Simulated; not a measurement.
Theory: DFT PBE, scalar-relativistic, plane waves, PAW. Cutoff 420 eV, Γ-centred meshes of about 0.25 Å⁻¹ or finer for metals and 0.3 Å⁻¹ for insulators (2π included), Gaussian smearing. Collinear spin where magnetic atoms keep a moment.

These are static total energies at zero pressure.

Compare these two cells of CoSi, each relaxed at this level.

A. (ferromagnetic moments up to 0.2 μB)

```yaml
crystal:
  lattice:
    - [5.32539, 0.00000, 0.00000]
    - [0.00000, 2.91485, 0.00000]
    - [0.00000, 0.00000, 6.00551]
  atoms:
    - { symbol: Co, position: [0.99615, 0.75000, 0.80188] }
    - { symbol: Co, position: [0.50385, 0.25000, 0.30188] }
    - { symbol: Co, position: [0.00385, 0.25000, 0.19812] }
    - { symbol: Co, position: [0.49615, 0.75000, 0.69812] }
    - { symbol: Si, position: [0.31171, 0.75000, 0.05873] }
    - { symbol: Si, position: [0.18829, 0.25000, 0.55873] }
    - { symbol: Si, position: [0.68829, 0.25000, 0.94127] }
    - { symbol: Si, position: [0.81171, 0.75000, 0.44127] }
```

B. (no moments)

```yaml
crystal:
  lattice:
    - [4.83126, 0.00000, 0.00000]
    - [-2.41563, 4.18399, 0.00000]
    - [0.00000, 0.00000, 3.73355]
  atoms:
    - { symbol: Co, position: [0.00000, 0.50000, 0.00000] }
    - { symbol: Co, position: [0.50000, 0.50000, 0.00000] }
    - { symbol: Co, position: [0.50000, 0.00000, 0.00000] }
    - { symbol: Si, position: [0.66667, 0.33333, 0.50000] }
    - { symbol: Si, position: [0.33333, 0.66667, 0.50000] }
    - { symbol: Si, position: [0.00000, 0.00000, 0.00000] }
```

**Question.** Which would you expect to be lower, and how large is the difference?

**Answer.** A is lower, by 90 meV/atom. A has the MnP type, space group Pnma (No. 62), 11.7 Å³/atom and no gap on its mesh; B has the CoSn type, space group P6/mmm (No. 191), 12.6 Å³/atom and no gap. Counting Si atoms around Co (those within 1.25 times the shortest such distance or 1.15 times the sum of covalent radii), A and B both have Co 6. Their magnetic states differ too, which can make part of the margin. The denser one is the lower, and pressure would at first widen the difference. Both come from trial cells of a structure search, whose lowest cell (FeSi (B20) type, P2_13, 10.9 Å³/atom) lies 81 meV/atom below the lower of the two. The part of the Crystallography Open Database at hand lists CoSi in space group No. 198, which no cell shown has.

The magnetic state reached may not be the lowest. Trial moments fell under 0.15 μB along the way in P6/mmm; another start might hold them. Cells relaxed within their symmetry can be saddle points. Some structure types and database cells were kept out of the candidates from the start, so a known form may be missing.

The MnP-type cell is favoured over the CoSn type, but neither competes with the B20 form, which is the known structure of CoSi. Across the three structures, energy rises with volume, as expected for a silicide held together by Co 3d–Si 3p hybridisation and efficient packing. The number of Si neighbours cannot separate A from B, since it is the same in both, so the difference probably lies in how the contacts are arranged. In the CoSn type, a Si atom centres each hexagon of the kagome net, and symmetry forces its distance to Co to equal the Co–Co distance. That constraint suits the larger Sn; with Si, it probably leaves a poor compromise between the two contacts and an open framework. The MnP type, a distorted NiAs arrangement, can adjust its Co–Si and Co–Co distances more freely. The moments in A are so weak that exchange probably contributes little to its advantage. The comparison ranks CoSi polymorphs only and does not test decomposition into neighbouring silicides.

Run times: 4 of the runs behind this (PBE cell relaxation; inputs of 6 to 8 atoms) needed 75 s to 11 min of wall time each, on one thread of Intel Xeon at 2.5 GHz (Skylake/Cascade Lake). Launch command: `dft run input.yaml --threads 1 --pin off --max-ram 2560MiB --backend cpu --events-out ev --progress --plain --runs-dir out`. The hosts were shared, so the times are rough. The program was a development build.
